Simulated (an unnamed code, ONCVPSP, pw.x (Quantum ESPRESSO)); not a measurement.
# Equation-of-state test of one ONCV potential (Zr)

```
Element                 : Zr
Generator               : ONCVPSP 4.0.1.1 (patched build)
Type                    : optimised norm-conserving Vanderbilt (ONCV)
Functional              : PBE
Relativity              : scalar-relativistic
Frozen core             : [Ar] 3d10
Valence charge          : 12
Reference configuration : 4s2 4p6 4d2 5s2
Partial waves           : 4s+5s: rc 2.35 bohr, ncon 5, nbas 8, qcut 4.8 1/bohr, 2 projectors; 4p: rc 2.25 bohr, ncon 4, nbas 7, qcut 5.2 1/bohr, 2 projectors, debl 1.8 Ha; 4d: rc 2.65 bohr, ncon 4, nbas 9, qcut 7.1 1/bohr, 3 projectors, debl 2.5 Ha
Local potential         : polynomial inside 2.15 bohr (lpopt 5, dvloc0 0 Ha)
Core correction         : Teter function fitted to the true core (icmod 2), fcfact 0.4
```

Atomic tests: cutoffs needed: 13 Ha and 16 Ha (the cutoffs (Ha) at which the residual kinetic energy of the hardest occupied pseudo-wave falls to 1 and 0.1 mHa per electron); ghost test: no bound ghost flagged; no localised positive-energy state flagged; largest excitation error: -10 meV (all-electron minus pseudo) for 4s2 4p6 4d2 5s0, out of 4 test configurations.

Crystal test: fcc Zr in pw.x 7.5, no spin, 13³ k-points, Fermi–Dirac smearing 0.01 Ry, cutoffs 50/200 Ry. The reference is all-electron LAPW (unnamed code) with the same functional, mesh and smearing; V0 and B0 come from Birch–Murnaghan fits to the pressures at five volumes. Errors are pseudo minus all-electron; Δ is the rms difference of the E(V) curves that follow from these fits, minima aligned, over ±6 % about the mean V0. Mesh and smearing are coarse, so the numbers serve the comparison and aren't converged zero-temperature values; the lattice is a test structure that the element need not adopt.

```tsv
V (Å³/atom)	P all-electron (GPa)	P pseudo (GPa)
22.068	5.32	5.60
22.648	2.68	2.93
23.229	0.31	0.53
23.810	-1.83	-1.63
24.390	-3.75	-3.57
```

All-electron: a0 = 4.534 Å (V0 = 23.31 Å³/atom), B0 = 89.0 GPa.

Pseudopotential: mean pressure error (GPa): +0.23; a0 (Å): 4.538; a0 error (%): +0.08; B0 error (%): +0.4; Δ (meV/atom): 1.1.

Q: At the middle volume, how do free energy and pressure move when the wave cutoff is lowered (ecutrho kept at four times it)?

A:

| cutoff (Ry) | shift of F (meV/atom) | shift of P (GPa) |
| --- | --- | --- |
| 22 | +195.9 | -6.79 |
| 30 | +13.2 | -0.51 |
| 40 | +0.9 | +0.00 |

Input at the middle volume:

```
&control
  calculation='scf', prefix='x', pseudo_dir='./', outdir='./tmp', tstress=.true., disk_io='none'
/
&system
  ibrav=0, nat=1, ntyp=1, ecutwfc=50, ecutrho=200, nbnd=14,
  occupations='smearing', smearing='fd', degauss=0.01
/
&electrons
  conv_thr=1e-09, mixing_beta=0.4, electron_maxstep=70
/
ATOMIC_SPECIES
Zr 1.0 Zr.UPF
CELL_PARAMETERS angstrom
  0.00000000 2.26464521 2.26464521
  2.26464521 0.00000000 2.26464521
  2.26464521 2.26464521 0.00000000
ATOMIC_POSITIONS crystal
Zr 0.0000 0.0000 0.0000
K_POINTS automatic
13 13 13 0 0 0
```

```bash
pw.x < Zr.scf.in > Zr.scf.out
```

Lines of the output:

```
Message from routine setup:
     using ibrav=0 with symmetry is DISCOURAGED, use correct ibrav instead
     lattice parameter (alat)  =       6.0522  a.u.
     unit-cell volume          =     156.7571 (a.u.)^3
     number of electrons       =        12.00
     number of Kohn-Sham states=           14
     kinetic-energy cutoff     =      50.0000  Ry
     charge density cutoff     =     200.0000  Ry
     scf convergence threshold =      1.0E-09
     Exchange-correlation= PBE
     number of k points=    84  Fermi-Dirac smearing, width (Ry)=  0.0100
     iteration #  1     ecut=    50.00 Ry     beta= 0.40
     total energy              =    -110.26025176 Ry
     estimated scf accuracy    <       0.01482953 Ry
     iteration #  2     ecut=    50.00 Ry     beta= 0.40
     total energy              =    -110.26075513 Ry
     estimated scf accuracy    <       0.00206022 Ry
     iteration #  3     ecut=    50.00 Ry     beta= 0.40
     total energy              =    -110.26103778 Ry
     estimated scf accuracy    <       0.00014791 Ry
     iteration #  4     ecut=    50.00 Ry     beta= 0.40
     total energy              =    -110.26104345 Ry
     estimated scf accuracy    <       0.00000250 Ry
     iteration #  5     ecut=    50.00 Ry     beta= 0.40
     total energy              =    -110.26104348 Ry
     estimated scf accuracy    <       0.00000036 Ry
     iteration #  6     ecut=    50.00 Ry     beta= 0.40
     total energy              =    -110.26104357 Ry
     estimated scf accuracy    <       0.00000001 Ry
     iteration #  7     ecut=    50.00 Ry     beta= 0.40
     total energy              =    -110.26104357 Ry
     estimated scf accuracy    <          8.1E-09 Ry
     iteration #  8     ecut=    50.00 Ry     beta= 0.40
     the Fermi energy is    13.8827 ev
!    total energy              =    -110.26104357 Ry
     estimated scf accuracy    <          6.8E-11 Ry
     smearing contrib. (-TS)   =      -0.00678972 Ry
     The total energy is F=E-TS. E is the sum of the following terms:
     one-electron contribution =     -19.01310786 Ry
     hartree contribution      =      14.47417228 Ry
     xc contribution           =     -28.57885331 Ry
     ewald contribution        =     -77.13646497 Ry
     convergence has been achieved in   8 iterations
          total   stress  (Ry/bohr**3)                   (kbar)     P=        5.30
     Message from routine punch:
     Nothing written, as per user request (disk_io='none')
```

The run at the middle volume (84 k-points, 8 iterations) took about 14 s on one core of a shared host (Neoverse-V2, 96 threads, 742 GiB, load 50).
